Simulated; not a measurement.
Stability test of a Li3C cell

These are results of DFT PBE, scalar-relativistic, plane waves, PAW, not measurements. Plane waves to 420 eV, a k mesh through Γ of 10×10×10 on the computed 8-atom cell and Gaussian smearing (0.10 eV); collinear spin from starting moments 0 0 0 0 0 0 0.26 0.26 μB.

The cell below (8 atoms, Pm-3n (No. 223)) is relaxed within its symmetry. It is a trial structure, and others of Li3C can lie lower.

```
Li C
1.0
     4.23563    0.00000    0.00000
     0.00000    4.23563    0.00000
     0.00000    0.00000    4.23563
Li C
6 2
Direct
  0.00000 0.50000 0.25000
  0.00000 0.50000 0.75000
  0.25000 0.00000 0.50000
  0.75000 0.00000 0.50000
  0.50000 0.75000 0.00000
  0.50000 0.25000 0.00000
  0.00000 0.00000 0.00000
  0.50000 0.50000 0.50000
```

For the test it was strained at random by about 1.5 %, the atoms were moved at random (σ = 0.05 Å), and all was relaxed without symmetry on a coarse k mesh with 0.1 eV smearing.

The k mesh leaves about 4 meV/atom of noise in metals.

(1) Is the structure stable against such a distortion?

Results:

(1) It returns to Pm-3n (No. 223), within 1 meV/atom of the start's energy. No instability shows in this cell, though one random start can't exclude a very soft mode.

Cost: 3 runs of about 1.1 core-minutes in all, on Intel Xeon 6975P-C (Granite Rapids) (shared hosts).